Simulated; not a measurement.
**rocksalt-structured AuS**

The computed numbers are results of r²SCAN, scalar-relativistic (no spin polarisation) in a plane-wave PAW code at 500 eV, Γ-centred 12×12×12 mesh, 0.05 eV Gaussian smearing. The datasets are the program's generated set soft_2.

```
Au S
1.0
     0.00000    2.61528    2.61528
     2.61528    0.00000    2.61528
     2.61528    2.61528    0.00000
Au S
1 1
Cartesian
  2.6153 2.6153 2.6153
  0.0000 0.0000 0.0000
```

The cell came from substitution into a structure type; no database entry of this phase was matched, which doesn't show that none exists.

The cell has space group Fm-3m (read at 0.01 Å). In it the stress is 0.00, 0.00, 0.00, 0.00, 0.00, 0.00 GPa and the largest force component 0.000 eV/Å. Each change below starts from this cell, without further relaxation. Stress is in GPa, positive in compression, in the order xx, yy, zz, yz, xz, xy; energies are counted from the cell above and are free energies with the smearing's entropy, which match forces and stress in a metal.

Problem. What happens when atom 1 (Au) is moved by 0.08 Å along x?

Solution. The energy changes by 19.6 meV per cell, and the force on it along the shift is -0.490 eV/Å (−F/u = 6.13 eV/Å²). Stress: 0.87, 0.11, 0.11, 0.00, 0.00, 0.00.
```tsv
atom	Fx (eV/Å)	Fy	Fz
Au1	-0.490	0.000	0.000
S2	0.490	0.000	0.000
```
In a harmonic crystal the energy would rise by −½F·u = ½ × 6.13 × 0.08² eV = 19.6 meV, which matches.

Problem. A single strain component, atoms carried along, gave the stress 0.02, 0.02, 0.00, 0.00, 0.00, -0.39. Which component, and about how large?

Solution. An engineering strain of 2 % in xy; the energy changes by 0.9 meV per cell.

Problem. All atoms and the cell are disturbed at random:
```xyz
2
Lattice="0.0018 2.6253 2.5783 2.6323 -0.0072 2.5873 2.6228 2.6248 0.0023" Properties=species:S:1:pos:R:3 pbc="T T T"
Au    2.6467    2.6132    2.5819
S    -0.0183    0.0082    0.0021
```
Give the energy change, the stress and the forces.

Solution. 6.4 meV per cell; stress 0.27, 0.12, 1.36, 0.05, -0.08, 0.09 GPa.
```
atom  Fx (eV/Å)      Fy      Fz
 Au1     -0.213   0.095   0.027
  S2      0.213  -0.095  -0.027
```

Spin–orbit coupling, which matters for such heavy elements, is left out. The cell is a metal with an odd number of electrons, and spin polarisation wasn't tried.

Timing: 4 timed runs behind this (r2SCAN single point; inputs of 2 atoms) took 11 to 58 s of wall time each, on 2 threads of Arm Neoverse V1. Launch command: `dft run input.yaml --threads 2 --pin off --max-ram 2662MiB --backend cpu --events-out ev --progress --plain --runs-dir out`. The hosts were shared, so the times are rough. The program was a development build.
